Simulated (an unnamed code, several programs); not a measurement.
PdS2 built on the fluorite prototype, relaxed with PBE in the unnamed code (plane waves, PAW): space group Fm-3m (No. 225), cubic; a = 5.973 Å in the conventional setting, 17.76 Å³ an atom. Around Pd lie 8 S at 2.59 Å; around S lie 4 Pd at 2.59 Å. The cell was then scaled with its shape and fractional coordinates held. Note: simulated data, non-magnetic, for a generated structure that need not be the stable one.

```csv
V (Å³/atom),E (meV/atom)
16.696,23.94
17.229,5.59
17.762,0.00
18.827,19.31
```

Task: Pass a cubic E = c₀ + c₁u + c₂u² + c₃u³, with u = V − 17.628 Å³, through these points.

Result: c₀ = 0.31, c₁ = -4.950, c₂ = 19.903, c₃ = -2.1344 (meV and Å³).

Task: Where is the minimum, and what bulk modulus follows?

Result: dE/du = 0 at u = +0.127, so V₀ = 17.75 Å³. B = V₀ d²E/dV² = 17.75 × (2c₂ + 6c₃u) = 17.75 × 38.180 = 678 meV/Å³, and 1 meV/Å³ is 0.16022 GPa: 109 GPa. A third-order Birch-Murnaghan fit to all five points gives 17.76 Å³ and 107 GPa.

Task: Predict the energy and the pressure at the withheld volume, 18.295 Å³.

Result: With u = +0.667: E ≈ 5.23 meV and P = −dE/dV ≈ -3.00 GPa. The run gives 5.15 meV and, from its stress, -2.98 GPa.

Time and hardware: 5 of the runs behind this (PBE single point; inputs of 3 atoms) took 0.69 to 0.73 s of wall time each (median 0.72 s), on 2 threads of Arm Neoverse V1. The hosts were shared, so the times are rough. The unnamed code was a development build.
